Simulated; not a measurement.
## Equation of state of cadmium, dhcp

Theory: DFT, PBEsol, plane waves (420 eV) with PAW, scalar-relativistic. (PAW data from PBE, frozen cores regenerated.)

The cell is scaled uniformly from the relaxed one, with fractional coordinates and shape fixed. Energies are extrapolated to zero smearing, pressures are those at the given smearing. Magnetic state: spin not included.

```json
{"V (Å³/atom)": "18.363", "E − E₀ (meV/atom)": "73.9", "P (GPa)": "10.80"}
{"V (Å³/atom)": "19.198", "E − E₀ (meV/atom)": "30.2", "P (GPa)": "6.26"}
{"V (Å³/atom)": "20.033", "E − E₀ (meV/atom)": "7.2", "P (GPa)": "2.79"}
{"V (Å³/atom)": "20.867", "E − E₀ (meV/atom)": "0.0", "P (GPa)": "0.13"}
{"V (Å³/atom)": "21.702", "E − E₀ (meV/atom)": "4.9", "P (GPa)": "-1.89"}
{"V (Å³/atom)": "22.537", "E − E₀ (meV/atom)": "18.8", "P (GPa)": "-3.42"}
{"V (Å³/atom)": "23.372", "E − E₀ (meV/atom)": "39.7", "P (GPa)": "-4.57"}
```

Fit a third-order Birch-Murnaghan equation.

V₀ = 20.91 Å³/atom, B₀ = 57 GPa, B₀′ = 5.8.

Timing: 7 timed runs behind this (PBEsol equation of state; inputs of 4 atoms) took 3.2 to 5.9 s of wall time each (median 4.2 s), on 2 threads of Arm Neoverse V2. The hosts were shared, so the times are rough. The program was a development build.
